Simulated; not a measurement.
Trial structures of Sm₂Si: starts and ends

Theory: DFT PBE, scalar-relativistic, plane waves, PAW, and for the lanthanide a 4f-in-core norm-conserving potential. Settings: cutoff 690 eV, Γ-centred meshes spaced at most about 0.3 Å⁻¹, and about 0.25 Å⁻¹ or finer for metals (2π included), Gaussian smearing. No spin polarisation in the final relaxations.

Each guess was relaxed in cell and atoms at zero pressure, within the symmetry of its start. These are static total energies at zero pressure. Coordination counts Si atoms around Sm (those within 1.25 times the shortest such distance or 1.15 times the sum of covalent radii, 1.27 where that leaves under three; the shortest distance is added where it exceeds 1.18 times the sum of covalent radii; a slash parts the counts of unlike sites).

```
guess    made from  start group  V start (Å³/atom)                    end group  V end (Å³/atom)  coordination at the end  gap on mesh (eV)  E over the lowest end (meV/atom)
    1   Mg2Ge type        Fm-3m               28.6        Fm-3m (anti-fluorite)             28.6                     Sm 4                 0                                 0
    2  random cell        P-6m2               25.6                            ?                ?                        ?                 ?                                 ?
    3   Hg2Rh type       P4/mmm               21.5                       P4/mmm             28.9                     Sm 4                 0                               161
    4    CuI2 type       P4/mmm               27.8                       P4/mmm             34.8                     Sm 2                 0                               860
    5   NiTe2 type        P-3m1               20.3  P-3m1 (anti-cadmium iodide)             32.8                     Sm 3                 0                               195
```

Guess 2 as it starts:

```cif
data_structure
_symmetry_space_group_name_H-M 'P 1'
_symmetry_Int_Tables_number 1
_cell_length_a 3.8525
_cell_length_b 3.8525
_cell_length_c 5.9801
_cell_angle_alpha 90.000
_cell_angle_beta 90.000
_cell_angle_gamma 120.000
_cell_volume 76.86
loop_
_atom_site_label
_atom_site_type_symbol
_atom_site_fract_x
_atom_site_fract_y
_atom_site_fract_z
_atom_site_occupancy
Sm1 Sm 0.66667 0.33333 0.00000 1
Sm2 Sm 0.66667 0.33333 0.50000 1
Si1 Si 0.00000 0.00000 0.50000 1
```

Task: Fill in the missing row: what does this guess relax into, and where does it rank?

Result: It ends in space group P-6m2 (No. 187), with a = 4.746 Å, c = 6.159 Å, 40.0 Å³/atom and no gap. It lies 1.37 eV/atom over the lowest end, above guess 4 and so the highest of the set. Counting Si atoms around Sm, this end has Sm 3/6 from 4.1 Å and the lowest (guess 1) has Sm 4.

```
Sm Si
1.0
     4.74595    0.00000    0.00000
    -2.37298    4.11012    0.00000
     0.00000    0.00000    6.15867
Sm Si
2 1
Direct
  0.66667 0.33333 0.00000
  0.66667 0.33333 0.50000
  0.00000 0.00000 0.50000
```

Energies over the elements count from the elements' standard structures at the same level, with no fitted energy shifts.

Task: Is the lowest end bound against the elements?

Result: Yes: its formation energy is −0.45 eV/atom. It lies below the elements, which doesn't yet make it stable against other compounds or structures.

Cells relaxed within their symmetry can be saddle points. A lower structure may well exist outside this small set. Some types were kept out of the candidates beforehand, so the set may lack a known form.

The lanthanide is trivalent by construction, without f bands, f moments or other valences. The reference runs of the other elements, and any phases without the lanthanide, used 420 eV, which shifts energies against them by under 10 meV/atom. The lanthanide's reference is the lowest of its hcp, dhcp and fcc cells.

Timing: 5 of the runs behind this (PBE cell relaxation; inputs of 3 atoms) took 51 s to 3.4 min of wall time each (median 1.8 min), on one thread of Arm Neoverse V1. Launch command: `dft run input.yaml --threads 1 --pin off --max-ram 2560MiB --backend cpu --events-out ev --progress --plain --runs-dir out`. The hosts were shared, so the times are rough. The program was a development build.
